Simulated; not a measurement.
# Cr started on a Ba site in cubic perovskite BaTiO3, 40 atoms, charge +4

Theory: DFT, PBEsol, PAW, plane waves.

Command:

```sh
dft run in.yaml --threads 7 --pin off --max-ram 13300MiB --runs-dir r --events-out ev --progress --plain
```

The input less its lattice and atoms (starting moments on atoms near the defect: 2 μB in all):

```yaml
crystal:
  symmetry: { detect: false }
kpoints:
  mp_grid: { grid: [1, 1, 1], shift: [0.25, 0.25, 0.25] }
hamiltonian:
  xc: pbesol
total_charge: 4
magnetization:
  spin_polarized: true
scf:
  occupations: { method: fermi_dirac, width: 0.01 }
relax:
  f_tol: 0.03
  max_steps: 80
  escape_saddle: false
  adjacent_minimum: "off"
output:
  forces: true
  eigenvalues: true
  populations: true
  charged_corrections: { epsilon: 300 }
```

Start:

```
Ba Cr Ti O
1.0
     7.94042    0.00000    0.00000
     0.00000    7.94042    0.00000
     0.00000    0.00000    7.94042
Ba Cr Ti O
7 1 8 24
Direct
  0.00457 0.00033 0.99755
  0.99885 0.00235 0.50254
  0.00185 0.49732 0.00114
  0.00097 0.49675 0.49800
  0.50326 0.99996 0.00167
  0.50441 0.00468 0.49852
  0.49290 0.50071 0.99754
  0.49943 0.49801 0.49781
  0.25061 0.25108 0.25349
  0.24893 0.25067 0.75235
  0.25317 0.75315 0.24801
  0.25436 0.74903 0.75396
  0.74957 0.25093 0.24573
  0.75180 0.25058 0.74749
  0.75139 0.75222 0.24431
  0.74947 0.74830 0.74945
  0.24738 0.24980 0.00413
  0.24927 0.24907 0.50078
  0.24933 0.75158 0.00421
  0.25339 0.74782 0.50022
  0.74449 0.24635 0.99948
  0.74724 0.25161 0.50058
  0.75289 0.75256 0.99902
  0.75086 0.74969 0.49971
  0.00049 0.25360 0.24559
  0.99549 0.24958 0.75185
  0.00244 0.74874 0.24773
  0.00324 0.74491 0.74878
  0.50124 0.24771 0.25095
  0.50140 0.25261 0.75005
  0.50326 0.74861 0.24661
  0.50094 0.75331 0.75223
  0.25254 0.00134 0.24704
  0.24935 0.00161 0.74842
  0.24959 0.50299 0.24733
  0.24927 0.50473 0.75119
  0.74643 0.99547 0.24822
  0.75104 0.99965 0.75022
  0.74683 0.49834 0.25138
  0.74833 0.50710 0.74859
```

Steps:

```tsv
step	energy less the first (eV)	largest force component (eV/Å)
start	0.000	0.666
1	-0.332	1.109
2	-0.638	0.527
3	-0.935	1.491
4	-1.555	2.233
5	-2.324	1.877
6	-3.012	1.336
7	-3.770	0.799
8	-4.311	2.056
9	-4.729	0.903
10	-4.907	2.067
11	-5.072	1.623
12	-5.261	0.446
13	-5.351	0.775
14	-5.419	0.438
15	-5.439	0.915
16	-5.503	0.176
17	-5.521	0.169
18	-5.533	0.161
19	-5.543	0.221
20	-5.558	0.292
21	-5.558	0.327
22	-5.562	0.442
23	-5.616	0.106
24	-5.620	0.044
25	-5.621	0.018
```

A structure on the way, about -0.64 eV from the start:

```
Ba Cr Ti O
1.0
     7.94042    0.00000    0.00000
     0.00000    7.94042    0.00000
     0.00000    0.00000    7.94042
Ba Cr Ti O
7 1 8 24
Direct
  0.99888 0.00086 0.99900
  0.99992 0.99923 0.49981
  0.00283 0.50161 0.00117
  0.00005 0.50366 0.49881
  0.49980 0.00138 0.00004
  0.50052 0.99759 0.49958
  0.50269 0.49958 0.00113
  0.50211 0.49627 0.48680
  0.25097 0.25064 0.25167
  0.25191 0.25058 0.74910
  0.25274 0.75041 0.24893
  0.25272 0.74596 0.74923
  0.74897 0.25502 0.24976
  0.75080 0.24968 0.74666
  0.74803 0.75278 0.24776
  0.74714 0.74630 0.74883
  0.25341 0.25120 0.99986
  0.25975 0.26045 0.49876
  0.25213 0.74854 0.00108
  0.26184 0.74009 0.49879
  0.74597 0.25450 0.00177
  0.73999 0.26079 0.50161
  0.74967 0.74710 0.00080
  0.73992 0.73961 0.50075
  0.99987 0.25208 0.25244
  0.99783 0.25383 0.74762
  0.00024 0.74894 0.25370
  0.00067 0.74613 0.74640
  0.50028 0.26072 0.25947
  0.50031 0.25914 0.74078
  0.50073 0.74166 0.25700
  0.49937 0.74444 0.74325
  0.25101 0.00001 0.25364
  0.25297 0.00122 0.74631
  0.26235 0.50001 0.25977
  0.25829 0.50103 0.74242
  0.74917 0.99871 0.25205
  0.74783 0.99971 0.74764
  0.73821 0.50016 0.25766
  0.74040 0.50321 0.74198
```

End:

```
Ba Cr Ti O
1.0
     7.94042    0.00000    0.00000
     0.00000    7.94042    0.00000
     0.00000    0.00000    7.94042
Ba Cr Ti O
7 1 8 24
Direct
  0.99622 0.98346 0.98268
  0.99903 0.98932 0.51171
  0.99902 0.51250 0.98855
  0.99747 0.51101 0.51029
  0.49863 0.98886 0.98813
  0.49822 0.98521 0.51129
  0.49820 0.51211 0.98439
  0.49842 0.38167 0.38089
  0.22985 0.23182 0.23103
  0.24512 0.24967 0.75220
  0.24511 0.75297 0.24890
  0.25186 0.73551 0.73473
  0.77104 0.23436 0.23354
  0.72748 0.25188 0.75188
  0.72751 0.75261 0.25110
  0.74062 0.73491 0.73413
  0.23540 0.25768 0.00889
  0.33664 0.28821 0.50454
  0.25531 0.74786 0.01539
  0.24871 0.75711 0.50488
  0.76486 0.25899 0.00996
  0.66911 0.28506 0.49858
  0.75198 0.74671 0.01875
  0.75760 0.75689 0.50362
  0.00122 0.27528 0.27452
  0.01486 0.25585 0.72614
  0.01482 0.72686 0.25512
  0.00511 0.75402 0.75325
  0.49794 0.23124 0.23049
  0.50482 0.25366 0.78434
  0.50482 0.78506 0.25289
  0.50568 0.75572 0.75496
  0.23543 0.00968 0.25692
  0.25536 0.01616 0.74706
  0.33668 0.50533 0.28735
  0.24868 0.50567 0.75632
  0.76483 0.01079 0.25825
  0.75194 0.01950 0.74591
  0.66909 0.49931 0.28411
  0.75761 0.50437 0.75617
```

Self-consistency was reached.

Time: 4.4 min of wall time on 7 threads of a Neoverse-V2 processor, on a host shared with other runs; peak host memory 1.6 GiB.

Problem. How much energy did the relaxation gain, and which atom moved most?

Solution. 5.62 eV in 25 steps, from a start with small random displacements (the gain also holds any tilting of the ideal host); atom 8 (Cr) moved 1.31 Å, the median atom 0.18 Å (drift of the whole cell removed).

The moment started at 2 μB and ended at 0.0 μB; no other spin state is shown. The program warned that the state may not be the lowest. The one k point has no symmetry partners, which can distort the end along one axis.
